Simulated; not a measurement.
# Cd, bcc: geometry optimisation

Theory: DFT, LDA (PW92), plane waves (420 eV) with PAW, scalar-relativistic. (PAW data from PBE, frozen cores regenerated.)

k-point mesh 13×13×13, Fermi-Dirac smearing 0.1 eV, no spin polarisation. Cell and atoms relax.

Starting structure:

```cif
data_structure
_symmetry_space_group_name_H-M 'P 1'
_symmetry_Int_Tables_number 1
_cell_length_a 3.0380
_cell_length_b 3.0380
_cell_length_c 3.0380
_cell_angle_alpha 109.471
_cell_angle_beta 109.471
_cell_angle_gamma 109.471
_cell_volume 21.59
loop_
_atom_site_label
_atom_site_type_symbol
_atom_site_fract_x
_atom_site_fract_y
_atom_site_fract_z
_atom_site_occupancy
Cd1 Cd 0.00000 0.00000 0.00000 1
```

The pressure at the start is -3.3 GPa. By how much does the volume change?

From 21.59 to 20.32 Å³ per atom, -5.9 %. The final cell has a = 3.438 Å.

How much energy does the relaxation gain?

13.7 meV per atom.

Path of the relaxation (the plane waves are chosen anew near the end, which can shift the energy a little):

```csv
step,E − E(final) (meV/atom),V (Å³/atom),P (GPa),max force (eV/Å)
0,13.72,21.585,-3.26,0.000
1,-0.08,20.187,0.43,0.000
2,-0.23,20.342,-0.06,0.000
3,-0.24,20.322,0.00,0.000
4,0.00,20.322,0.00,0.000
```

Time and hardware: the run behind this took 3.7 s (wall time) on 2 threads of AMD EPYC 7R13 (Zen 3). The host was shared with other jobs. The program was a development build.
